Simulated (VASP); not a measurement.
Here is a VASP 6.6.1 calculation.

File INCAR:

```
SYSTEM = HgSe
ALGO = Normal
EDIFF = 1E-6
EDIFFG = -0.01
ENCUT = 600
GGA = PE
IBRION = 2
ISIF = 3
ISMEAR = 0
KPAR = 2
LASPH = .TRUE.
LCHARG = .FALSE.
LREAL = .FALSE.
LWAVE = .FALSE.
NELM = 80
NSW = 90
PREC = Accurate
SIGMA = 0.03
```

File KPOINTS:

```
k-points
0
G
  9 9 3
  0 0 0
```

File POSCAR:

```
HgSe
1.0
    4.2728256000      0.0000000000      0.0000000000
   -2.1364128000      3.7003755200      0.0000000000
    0.0000000000      0.0000000000      9.7987394900
Hg Se
3 3
Direct
    0.3333000000      0.0000000000      0.3333333300
    0.0000000000      0.3333000000      0.6666666700
    0.6667000000      0.6667000000      0.0000000000
    0.2100000000      0.0000000000      0.8333333300
    0.0000000000      0.2100000000      0.1666666700
    0.7900000000      0.7900000000      0.5000000000
```

Potentials or basis: VASP PAW PBE potentials, release 64 (Hg, Se).

Run with:

```console
$ cat potpaw_PBE.64/Hg/POTCAR potpaw_PBE.64/Se/POTCAR > POTCAR
$ mpirun -np 2 vasp_std > vasp.out
```

**Question.** Estimate the band gap on the k mesh.

**Answer.** None (metal or under the smearing width).

**Question.** What does it give for the relaxed volume?

**Answer.** 24.77 Å³/atom.

The path:
```csv
step,energy change (eV),largest force (eV/Å),pressure (GPa),volume (Å³)
1,0.0000,1.2043,2.46,154.93
2,-0.3108,0.4207,-2.14,163.94
3,-0.3125,0.3743,-2.45,164.72
4,-0.4719,0.2715,-1.33,157.62
5,-0.5407,0.1926,0.50,150.06
6,-0.5407,0.1909,0.59,149.77
7,-0.5525,0.0923,0.04,150.63
8,-0.5534,0.0583,-0.17,150.96
9,-0.5574,0.0631,0.02,150.37
10,-0.5596,0.0883,0.25,149.61
11,-0.5625,0.0847,-0.17,150.54
12,-0.5626,0.0838,-0.27,150.76
13,-0.5651,0.0653,-0.18,150.45
14,-0.5680,0.0405,-0.03,149.80
15,-0.5650,0.0684,0.31,148.49
16,-0.5684,0.0474,0.05,149.48
17,-0.5712,0.0397,-0.01,149.44
18,-0.5737,0.0280,-0.12,149.38
19,-0.5740,0.0305,-0.15,149.35
20,-0.5742,0.0277,0.26,148.09
21,-0.5745,0.0270,0.07,148.66
22,-0.5749,0.0092,0.02,148.64
```

The run has no spin-orbit coupling, so splittings on Hg are missing.

Cost: the PBE cell relaxation behind this (6 atoms in its input) took 13 min (wall time) on 2 MPI ranks of AMD EPYC 9R14 (Zen 4). The host was shared with other jobs.
